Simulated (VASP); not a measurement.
NbTe2:

```
CELL_PARAMETERS angstrom
4.06290 0.00000 0.00000
-2.03145 3.51857 0.00000
0.00000 0.00000 6.55430
ATOMIC_POSITIONS crystal
Nb 0.00000 0.00000 0.00000
Te 0.33333 0.66667 0.25200
Te 0.66667 0.33333 0.74800
```

Measurements of this composition are mostly on another form, of space group No. 12.

Base run:

* Program: VASP 6.6.1
* Functional: PBEsol
* Potentials or basis: VASP PAW PBE potentials, release 64 (Nb_sv, Te)
* Cutoff: 520 eV
* k mesh: 5 × 5 × 3
* Occupations: gaussian, width 0.05 eV
* Spin: collinear spin, random start
* Starting moments: [0.49, 0.0, 0.0] μB
* Hubbard terms: Nb d U = 8 eV

Its results: band gap on the k mesh none (metal or under the smearing width); pressure -3.4 GPa; net moment 0.10 μB per cell; largest force 0.284 eV/Å.

Problem. The run is repeated on the same cell with these changes: hubbard terms from Nb d U = 8 eV to none; moments at the start from [0.49, 0.0, 0.0] to [-0.18, 0.0, 0.0]. What comes out?

Solution. Band gap on the k mesh none (metal or under the smearing width); pressure -6.6 GPa; net moment 0.00 μB per cell; largest force 0.043 eV/Å.

Caveats: the PAW data sets were made with another functional, which shifts forces and pressure a little; this functional lacks dispersion, which binds the layers, so the pressure and a relaxed spacing across them are unreliable; the U is typed as a test and isn't derived for this compound (some runs).

Wall-clock times with 3 atoms in the input: PBEsol single point, 59 s; PBEsol+U single point, 80 s. They ran on one MPI rank of Intel Xeon Platinum 8259CL (Skylake/Cascade Lake). Launch command: `mpirun -np 1 vasp_std > vasp.out`. The times give a sense of scale, and aren't a controlled comparison. The hosts were shared with other jobs.
